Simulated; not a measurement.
The cell is AlIn₃N₄, ordered on the zincblende lattice (Amm2) with 8 atoms a cell; cell and atoms were relaxed with r2SCAN. Al has 4 N at 1.92–2.00 Å; In has 4 N at 2.11–2.21 Å; In has 4 N at 2.10–2.16 Å; N has 2 Al at 2.00 Å and 2 In at 2.21 Å; N has 1 Al at 1.92 Å and 3 In at 2.16 Å; N has 4 In at 2.10–2.11 Å.

Space group Amm2 (No. 38). a = 3.412 Å, b = 6.858 Å, c = 9.705 Å, α = 90.00°, β = 90.00°, γ = 90.00°

| atom | site | symmetry | x | y | z |
| --- | --- | --- | --- | --- | --- |
| Al | 2a | mm2 | 0.0000 | 0.5000 | 0.4988 |
| In | 4e | m.. | 0.5000 | 0.2508 | 0.7503 |
| In | 2a | mm2 | 0.0000 | 0.5000 | 0.9983 |
| N | 2b | mm2 | 0.5000 | 0.5000 | 0.6059 |
| N | 4d | m.. | 0.0000 | 0.2290 | 0.8857 |
| N | 2b | mm2 | 0.5000 | 0.5000 | 0.1251 |

The questions ask for values computed with an electronic-structure code on this geometry. Non-magnetic throughout. Whether this structure exists isn't addressed.

Given (8×6×6 mesh): With r2SCAN the gap is 0.53 eV and direct, at Γ.

Q: What does PBE give for the gap (8×6×6 mesh)?

A: PBE gives a direct gap of 0.21 eV at Γ. The gap differs by -0.32 eV from r2SCAN's.

Q: How does the gap change from r2SCAN to PBE+SOC (8×6×6)?

A: PBE+SOC gives a direct gap of 0.22 eV at Γ. Spin-orbit coupling itself accounts for +0.003 eV. The gap differs by -0.31 eV from r2SCAN's.

Q: What does HSE06 give for the gap (4×4×4 mesh)?

A: The HSE06 gap is direct at Γ: 1.21 eV. The gap differs by +0.68 eV from r2SCAN's.

Q: What does PBE0 give for the gap (4×4×4 mesh)?

A: The PBE0 gap is direct at Γ: 1.86 eV. The gap differs by +1.33 eV from r2SCAN's.

Q: Roughly how does the cost of the PBE+SOC run (8×6×6) compare with r2SCAN's (8×6×6)?

A: About 2.2 times as much (4 core-minutes against 120 core-seconds, on 4 threads of Arm Neoverse V1 (shared host)).

Q: What do these levels agree on?

A: r2SCAN covers 32 % of the step from PBE to HSE06, while HSE06 needs about 4 times r2SCAN's rough cost (on a coarser mesh). For gaps to 0.1 eV, spin-orbit coupling (up to 0.01 eV here) can be left out. All these functionals give a gap of the same kind, direct.

Only the levels marked +SOC include spin-orbit coupling.
